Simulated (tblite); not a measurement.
# GeCl2 at GFN2-xTB (tblite): moving one setting at a time

Which settings matter? One reference run, then one change at a time; some changes are unwise on purpose.

Method: GFN2-xTB (tblite), atoms fixed, no spin polarisation, in tblite 0.8.0.

## Step 1: Starting point

The structure is hexagonal, space group P-6m2 (No. 187). The conventional cell has a = 3.741 Å, b = 3.741 Å, c = 29.416 Å, α = 90.00°, β = 90.00°, γ = 120.00°. Ge (site symmetry -6m2) has 6 Cl at 2.71 Å as nearest neighbours. Cl (site symmetry 3m) is surrounded by 3 Ge at 2.71 Å.

As a file:

```cif
data_structure
_symmetry_space_group_name_H-M 'P 1'
_symmetry_Int_Tables_number 1
_cell_length_a 3.7414
_cell_length_b 3.7414
_cell_length_c 29.4163
_cell_angle_alpha 90.000
_cell_angle_beta 90.000
_cell_angle_gamma 120.000
_cell_volume 356.61
loop_
_atom_site_label
_atom_site_type_symbol
_atom_site_fract_x
_atom_site_fract_y
_atom_site_fract_z
_atom_site_occupancy
Ge1 Ge 0.33333 0.66667 0.30595 1
Cl1 Cl 0.66667 0.33333 0.36177 1
Cl2 Cl 0.66667 0.33333 0.25014 1
```

The cell holds a single layer (2H monolayer) with vacuum along c; the form is built, and need not be the compound's stable one.

## Step 2: The reference run

File run.py:

```python
import json
from ase import Atoms
from ase.build import make_supercell
from ase.units import Bohr, GPa, Hartree
from tblite.interface import Calculator

atoms = Atoms(['Ge', 'Cl', 'Cl'],
              cell=[[3.74141146, 0.0, 0.0], [-1.87070573, 3.24015737, 0.0], [0.0, 0.0, 29.4163444]],
              scaled_positions=[[0.333333333, 0.666666667, 0.30595236], [0.666666667, 0.333333333, 0.36176796], [0.666666667, 0.333333333, 0.250136761]],
              pbc=True)
cluster = make_supercell(atoms, [[3, 0, 0], [0, 3, 0], [0, 0, 1]])
calc = Calculator('GFN2-xTB', cluster.numbers, cluster.positions / Bohr, lattice=cluster.cell[:] / Bohr, periodic=cluster.pbc)
calc.set('temperature', 0.02 / Hartree)
calc.set('max-iter', 150)
res = calc.singlepoint()
levels = res.get('orbital-energies') * Hartree
nv = round(res.get('orbital-occupations').sum() / 2)
cells = len(cluster) // len(atoms)
out = {'energy_per_cell': res.get('energy') * Hartree / cells, 'homo': levels[nv - 1], 'lumo': levels[nv],
       'stress': (-res.get('virial') * Hartree / cluster.get_volume() / GPa).tolist(), 'charges': res.get('charges')[:len(atoms)].tolist(), 'electrons': 2 * nv / cells}
json.dump(out, open('results.json', 'w'))
for key, value in out.items():
    print(key, value)
```

Run with:

```sh
python run.py
```

The log of the run:

```text
------------------------------------------------------------
  cycle        total energy    energy error   density error
------------------------------------------------------------
      1     -100.3674626834  -1.0037579E+02   6.1031988E-01
      2     -100.4378398747  -7.0377191E-02   5.1839642E-01
      3     -100.2947367396   1.4310314E-01   1.8064496E-01
      4     -100.7786853308  -4.8394859E-01   3.3802251E-02
      5     -100.7948384262  -1.6153095E-02   1.8697487E-02
      6     -100.7999139754  -5.0755493E-03   4.2999097E-03
      7     -100.8002483245  -3.3434907E-04   1.1330114E-03
      8     -100.8002728960  -2.4571479E-05   3.5388643E-05
      9     -100.8002728656   3.0407833E-08   3.7306431E-05
     10     -100.8002728817  -1.6107464E-08   2.8492961E-05
     11     -100.8002729125  -3.0848966E-08   2.7112620E-06
------------------------------------------------------------

 total:                                   0.542 sec
energy_per_cell -304.76834862048355
homo -12.539769707816097
lumo -8.547239987062026
stress [[-0.0031059826769779192, -8.438548748004329e-07, -2.820038284765349e-15], [-8.438548748112911e-07, -0.0031069570881909767, 1.1012619970231907e-15], [-2.8192697945257634e-15, 1.1035122429138698e-15, -0.4726242605008403]]
charges [0.4847880735082687, -0.24239489659996294, -0.24239488020543026]
electrons 18.0
```

Wall time 1.3 s (1 thread of Arm Neoverse V1, shared host); peak memory 0.097 GiB.

Gap 3.99 eV. The 27 atoms of the cluster fold only a few k-points onto the zone centre, so gap and energy may not be converged in the cluster's size.

## Step 3: Change: accuracy = 10.0

Changes to run.py since step 2:

```diff
@@ -14,2 +14,3 @@
 calc.set('max-iter', 150)
+calc.set('accuracy', 10.0)
 res = calc.singlepoint()
```

Run with:

```sh
python run.py
```

The log of the run:

```text
------------------------------------------------------------
  cycle        total energy    energy error   density error
------------------------------------------------------------
      1     -100.3674632677  -1.0037579E+02   6.1032178E-01
      2     -100.4378411003  -7.0377833E-02   5.1840146E-01
      3     -100.2947615141   1.4307959E-01   1.8064542E-01
      4     -100.7786870960  -4.8392558E-01   3.3801144E-02
      5     -100.7948394373  -1.6152341E-02   1.8696258E-02
      6     -100.7999142130  -5.0747757E-03   4.2995938E-03
      7     -100.8002485071  -3.3429413E-04   1.1329867E-03
      8     -100.8002730769  -2.4569803E-05   3.5383983E-05
      9     -100.8002730465   3.0393352E-08   3.7297718E-05
------------------------------------------------------------

 total:                                   0.471 sec
energy_per_cell -304.7683490256113
homo -12.539681269809417
lumo -8.546914184244587
stress [[-0.0029444635613006397, -8.434890255248752e-07, 1.814705437872015e-15], [-8.434890255217181e-07, -0.002945437550042411, -2.240051265050559e-15], [1.818489305320949e-15, -2.238228644219572e-15, -0.47264896979426413]]
charges [0.4849441823315923, -0.2424709735848292, -0.24247097221470218]
electrons 18.0
```

Wall time 1.2 s (1 thread of Arm Neoverse V1, shared host); peak memory 0.097 GiB.

Against the reference run the gap moves by 0.00 eV and the energy by 0.0 meV/atom.

## Step 4: Change: mixer-damping = 0.1

Changes to run.py since step 3:

```diff
@@ -14,3 +14,3 @@
 calc.set('max-iter', 150)
-calc.set('accuracy', 10.0)
+calc.set('mixer-damping', 0.1)
 res = calc.singlepoint()
```

Run with:

```sh
python run.py
```

The log of the run:

```text
------------------------------------------------------------
  cycle        total energy    energy error   density error
------------------------------------------------------------
      1     -100.3674626834  -1.0037579E+02   6.1031988E-01
      2     -100.6441976033  -2.7673492E-01   5.7974264E-01
      3     -100.2985741298   3.4562347E-01   3.9517765E-01
      4     -100.5204724855  -2.2189836E-01   1.1282199E-01
      5     -100.8002079810  -2.7973550E-01   1.1136713E-02
      6     -100.7859908382   1.4217143E-02   3.0642351E-02
      7     -100.8002388052  -1.4247967E-02   1.9726386E-03
      8     -100.8002520205  -1.3215274E-05   1.6625857E-03
      9     -100.8002684612  -1.6440715E-05   4.7211434E-04
     10     -100.8002729116  -4.4503654E-06   1.5591310E-05
     11     -100.8002729123  -7.6784090E-10   1.1009442E-05
------------------------------------------------------------

 total:                                   0.543 sec
energy_per_cell -304.76834861992603
homo -12.539753466929325
lumo -8.547209378822176
stress [[-0.003096106777905057, -8.432192432638096e-07, -1.9436701080644634e-15], [-8.432192432583723e-07, -0.0030970804552175467, 2.86262905951669e-15], [-1.9435048394186344e-15, 2.8679945925505165e-15, -0.4726219066818283]]
charges [0.48479614987753394, -0.242398066460182, -0.24239804947643834]
electrons 18.0
```

Wall time 1.2 s (1 thread of Arm Neoverse V1, shared host); peak memory 0.097 GiB.

Against the reference run the gap moves by 0.00 eV and the energy by 0.0 meV/atom.

## Step 5: Change: method = IPEA1-xTB

Changes to run.py since step 4:

```diff
@@ -11,6 +11,5 @@
 cluster = make_supercell(atoms, [[3, 0, 0], [0, 3, 0], [0, 0, 1]])
-calc = Calculator('GFN2-xTB', cluster.numbers, cluster.positions / Bohr, lattice=cluster.cell[:] / Bohr, periodic=cluster.pbc)
+calc = Calculator('IPEA1-xTB', cluster.numbers, cluster.positions / Bohr, lattice=cluster.cell[:] / Bohr, periodic=cluster.pbc)
 calc.set('temperature', 0.02 / Hartree)
 calc.set('max-iter', 150)
-calc.set('mixer-damping', 0.1)
 res = calc.singlepoint()
```

Run with:

```sh
python run.py
```

The log of the run:

```text
------------------------------------------------------------
  cycle        total energy    energy error   density error
------------------------------------------------------------
      1     -99.50129377078  -9.9416618E+01   4.4791806E-01
      2     -99.71993063864  -2.1863687E-01   3.1604682E-01
      3     -99.70205070997   1.7879929E-02   1.3040761E-01
      4     -99.94200878796  -2.3995808E-01   9.1483755E-03
      5     -99.94157876630   4.3002166E-04   8.3883575E-03
      6     -99.94201402105  -4.3525474E-04   6.1329687E-04
      7     -99.94201820071  -4.1796671E-06   1.7772917E-04
      8     -99.94201849745  -2.9673775E-07   1.2071660E-05
------------------------------------------------------------

 total:                                   0.426 sec
energy_per_cell -302.1734272654037
homo -11.224557724109928
lumo -7.845583570274165
stress [[-2.7321225542063337, -7.079571659515983e-09, 1.0955380207639856e-14], [-7.079571682299006e-09, -2.7321225624489935, -1.0698458543886438e-14], [1.0966502997934453e-14, -1.0631363734743848e-14, -2.434788928911635]]
charges [0.24547457290052388, -0.12273729194358317, -0.12273728096039695]
electrons 18.0
```

It took 1.1 s on 1 thread of Arm Neoverse V1, shared host; peak memory 0.1 GiB.

Totals of another method or basis aren't compared here.

## Step 6: Change: max-iter = 2

Changes to run.py since step 5:

```diff
@@ -11,5 +11,5 @@
 cluster = make_supercell(atoms, [[3, 0, 0], [0, 3, 0], [0, 0, 1]])
-calc = Calculator('IPEA1-xTB', cluster.numbers, cluster.positions / Bohr, lattice=cluster.cell[:] / Bohr, periodic=cluster.pbc)
+calc = Calculator('GFN2-xTB', cluster.numbers, cluster.positions / Bohr, lattice=cluster.cell[:] / Bohr, periodic=cluster.pbc)
 calc.set('temperature', 0.02 / Hartree)
-calc.set('max-iter', 150)
+calc.set('max-iter', 2)
 res = calc.singlepoint()
```

Run with:

```sh
python run.py
```

The log of the run:

```text
[... start of the log left out ...]
------------------------------------------------------------
  cycle        total energy    energy error   density error
------------------------------------------------------------
      1     -100.3674626834  -1.0037579E+02   6.1031988E-01
      2     -100.4378398747  -7.0377191E-02   5.1839642E-01
------------------------------------------------------------

 total:                                   0.439 sec
tblite.exceptions.TBLiteRuntimeError: SCF not converged in 2 cycles
```

Run time: 1.1 s. Hardware: 1 thread of Arm Neoverse V1, shared host; peak memory 0.097 GiB.

The run did not converge.

## Step 7: Change: cluster = 1x1x1

Changes to run.py since step 6:

```diff
@@ -10,6 +10,6 @@
               pbc=True)
-cluster = make_supercell(atoms, [[3, 0, 0], [0, 3, 0], [0, 0, 1]])
+cluster = make_supercell(atoms, [[1, 0, 0], [0, 1, 0], [0, 0, 1]])
 calc = Calculator('GFN2-xTB', cluster.numbers, cluster.positions / Bohr, lattice=cluster.cell[:] / Bohr, periodic=cluster.pbc)
 calc.set('temperature', 0.02 / Hartree)
-calc.set('max-iter', 2)
+calc.set('max-iter', 150)
 res = calc.singlepoint()
```

Run with:

```sh
python run.py
```

The log of the run:

```text
------------------------------------------------------------
  cycle        total energy    energy error   density error
------------------------------------------------------------
      1     -10.87936306131  -1.0880288E+01   4.5826152E-01
      2     -10.96868966875  -8.9326607E-02   7.7721208E-01
      3     -10.98097917711  -1.2289508E-02   7.2361173E-01
      4     -10.97285052128   8.1286558E-03   2.7196009E-01
      5     -11.01093257735  -3.8082056E-02   4.5162607E-02
      6     -11.01142715722  -4.9457987E-04   3.9352856E-03
      7     -11.01145056766  -2.3410444E-05   2.4140544E-03
      8     -11.01145096225  -3.9459418E-07   1.9658608E-03
      9     -11.01145156964  -6.0738332E-07   1.1212029E-04
     10     -11.01145157513  -5.4961546E-09   8.3358394E-05
     11     -11.01145158388  -8.7449923E-09   1.2294318E-05
------------------------------------------------------------

 total:                                   0.068 sec
energy_per_cell -299.6368597375381
homo -13.232197422283978
lumo -9.49640769066699
stress [[6.70987853553434, -7.896196312225865e-08, -1.4304413551817545e-13], [-7.89619631147073e-08, 6.709878441864935, 8.849318753372811e-14], [-1.430430429491476e-13, 8.840925518636513e-14, -0.7293706371447763]]
charges [0.7068403850809135, -0.3534202317520734, -0.35342015332883836]
electrons 18.0
```

Wall time 0.74 s (1 thread of Arm Neoverse V1, shared host); peak memory 0.091 GiB.

Against the reference run the gap moves by -0.26 eV and the energy by +1710.5 meV/atom. One cell at the zone centre alone can't describe the crystal.

## Step 8: Change: cluster = 4x4x1

Changes to run.py since step 7:

```diff
@@ -10,3 +10,3 @@
               pbc=True)
-cluster = make_supercell(atoms, [[1, 0, 0], [0, 1, 0], [0, 0, 1]])
+cluster = make_supercell(atoms, [[4, 0, 0], [0, 4, 0], [0, 0, 1]])
 calc = Calculator('GFN2-xTB', cluster.numbers, cluster.positions / Bohr, lattice=cluster.cell[:] / Bohr, periodic=cluster.pbc)
```

Run with:

```sh
python run.py
```

The log of the run:

```text
------------------------------------------------------------
  cycle        total energy    energy error   density error
------------------------------------------------------------
      1     -178.4568603403  -1.7847166E+02   6.0252529E-01
      2     -178.5756577110  -1.1879737E-01   4.9844426E-01
      3     -178.1593537084   4.1630400E-01   1.8016139E-01
      4     -179.1675708842  -1.0082172E+00   3.9195410E-02
      5     -179.2033768257  -3.5805941E-02   2.3318655E-02
      6     -179.2174112455  -1.4034420E-02   5.1212929E-03
      7     -179.2182657824  -8.5453697E-04   1.1741195E-03
      8     -179.2183160366  -5.0254155E-05   9.7829905E-05
      9     -179.2183159715   6.5057634E-08   9.5335995E-05
     10     -179.2183161533  -1.8174475E-07   7.5787691E-05
     11     -179.2183164863  -3.3305247E-07   3.8383196E-06
------------------------------------------------------------

 total:                                   1.383 sec
energy_per_cell -304.7986745341861
homo -12.461634278498703
lumo -8.685822405117738
stress [[-0.0973283099540532, -1.0877805360530195e-06, -2.2468363471613814e-15], [-1.0877805360524185e-06, -0.09732956608217795, 2.517568570127663e-15], [-2.247519831623995e-15, 2.519184314832405e-15, -0.4575701319997029]]
charges [0.4841362628421082, -0.24206940264833948, -0.24206938484139662]
electrons 18.0
```

Run time: 2.1 s. Hardware: 1 thread of Arm Neoverse V1, shared host; peak memory 0.12 GiB.

Against the reference run the gap moves by -0.22 eV and the energy by -10.1 meV/atom. Another cluster folds other k-points onto the zone centre, and changes which images the real-space sums reach.

## Step 9: Results

| change | ends | gap (eV) | energy (meV/atom) | pressure (GPa) | time |
| --- | --- | --- | --- | --- | --- |
| none | converged | 3.99 | 0 | – | 1.3 s |
| accuracy = 10.0 | converged | 0.00 | 0.0 | – | 1.2 s |
| mixer-damping = 0.1 | converged | 0.00 | 0.0 | – | 1.2 s |
| method = IPEA1-xTB | converged | -0.61 | – | – | 1.1 s |
| max-iter = 2 | not converged | – | – | – | 1.1 s |
| cluster = 1x1x1 | converged | -0.26 | +1710.5 | – | 0.74 s |
| cluster = 4x4x1 | converged | -0.22 | -10.1 | – | 2.1 s |

The first row holds values, the others changes from it. Keys are the program's: temperature in eV (tblite) or K (CP2K), cutoffs in Ry, CUTOFP in Å. Among the numerical settings, cluster = 1x1x1 moves the energy most (+1710.5 meV/atom). 1 of the 6 changes gave no result. The changed runs test settings; they are no properties of the crystal.
